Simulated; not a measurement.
An added Zn started as a split pair with a Ga atom in chalcopyrite CuGaSe2, 65 atoms, charge +2

All numbers come from an electronic-structure code (PAW, plane waves, no spin–orbit coupling) at the single k point (¼, ¼, ¼) without its symmetry partners. The atoms were relaxed with PBEsol in a fixed cell; other functionals are single points on those atoms unless said otherwise. The valence top and gap of the host come from the perfect supercell at Γ, which can miss a band edge that doesn't fold there, PBEsol gap 0.10 eV, HSE06 gap 1.39 eV. The charge correction uses an assumed dielectric constant of 11.

Relaxed structure:

```
CELL_PARAMETERS angstrom
11.13973 -0.00011 -0.00002
-0.00011 11.13973 -0.00002
-0.00002 -0.00002 11.07085
ATOMIC_POSITIONS crystal
Cu 0.99924 0.99945 0.00050
Cu 0.00013 0.49917 0.99490
Cu 0.50052 0.00051 0.01564
Cu 0.49936 0.49935 0.99990
Cu 0.00121 0.24341 0.25154
Cu 0.99735 0.75514 0.25279
Cu 0.49816 0.26662 0.26747
Cu 0.50235 0.73291 0.26349
Cu 0.25209 0.00150 0.74824
Cu 0.24546 0.50662 0.75732
Cu 0.75090 0.99738 0.75100
Cu 0.75606 0.49434 0.75628
Cu 0.25084 0.25940 0.50072
Cu 0.24779 0.75007 0.50378
Cu 0.75285 0.24963 0.50550
Cu 0.74792 0.74676 0.50483
Ga 0.00192 0.00039 0.50280
Ga 0.00040 0.50062 0.50234
Ga 0.50101 0.99870 0.50470
Ga 0.41465 0.39774 0.42948
Ga 0.25099 0.99562 0.24891
Ga 0.23509 0.50296 0.23191
Ga 0.74849 0.00387 0.25133
Ga 0.76500 0.50118 0.23449
Ga 0.25106 0.24404 0.99917
Ga 0.25143 0.75347 0.99874
Ga 0.74779 0.24824 0.99997
Ga 0.74980 0.75464 0.99969
Ga 0.00111 0.24823 0.75233
Ga 0.99971 0.75205 0.75291
Ga 0.50152 0.24210 0.75501
Ga 0.50275 0.75612 0.75416
Se 0.12240 0.12012 0.12499
Se 0.11072 0.63251 0.11680
Se 0.61570 0.13399 0.13504
Se 0.62293 0.62158 0.12271
Se 0.13086 0.12717 0.62420
Se 0.12728 0.62527 0.62720
Se 0.63047 0.12353 0.62600
Se 0.63147 0.62597 0.64137
Se 0.37554 0.37614 0.12416
Se 0.38313 0.86516 0.13427
Se 0.88689 0.36774 0.11904
Se 0.87596 0.87862 0.12701
Se 0.37378 0.12518 0.37787
Se 0.36150 0.61300 0.37844
Se 0.87463 0.12801 0.37820
Se 0.87492 0.62887 0.37511
Se 0.12238 0.37217 0.36991
Se 0.12571 0.87000 0.37615
Se 0.64082 0.38644 0.38155
Se 0.62451 0.87094 0.37662
Se 0.37672 0.11288 0.87989
Se 0.37621 0.62321 0.87630
Se 0.87341 0.11907 0.87548
Se 0.87362 0.62322 0.87640
Se 0.37069 0.37484 0.64106
Se 0.37105 0.87288 0.62488
Se 0.87352 0.37423 0.62711
Se 0.87215 0.87430 0.62458
Se 0.12737 0.37580 0.87632
Se 0.12613 0.88207 0.87435
Se 0.62397 0.37718 0.87580
Se 0.62321 0.88574 0.88163
Zn 0.58380 0.60111 0.43483
```

Chemical potentials μ are those of reference phases of the elements at zero temperature by the same functional (the usual solids, diamond for C, grey Sn, and the molecules H2, N2, O2, F2, Cl2, Br2 and S8).

```
functional  E(defect) − E(host) − Σ nμ + q·E_VBM (eV)  monopole (eV)  alignment (eV)  formation energy at E_F = VBM (eV)  moment (μB)             wall time, shared host
    PBEsol                                       1.24           0.67            0.14                                2.05  0 (no spin)  10 s on NVIDIA GB200 (relaxation)
     HSE06                                       0.61           0.67            0.18                                1.46  0 (no spin)               53 s on NVIDIA GB200
```

HSE06 one-electron levels near the gap (the ten most localised at most), from the host's valence top, not corrected for the charge's images:

```tsv
level (eV)	spin	filling	atoms sharing it	element of the atom with most weight
-0.25	both	2.00	45.4	spread
-0.17	both	2.00	47.7	spread
1.01	both	0.00	11.9	Ga
```

All elements are taken at their own reference at once; growth conditions shift these energies, within the limits that competing phases set.

One k point and a cell of this size can leave errors of several tenths of an eV in such numbers.
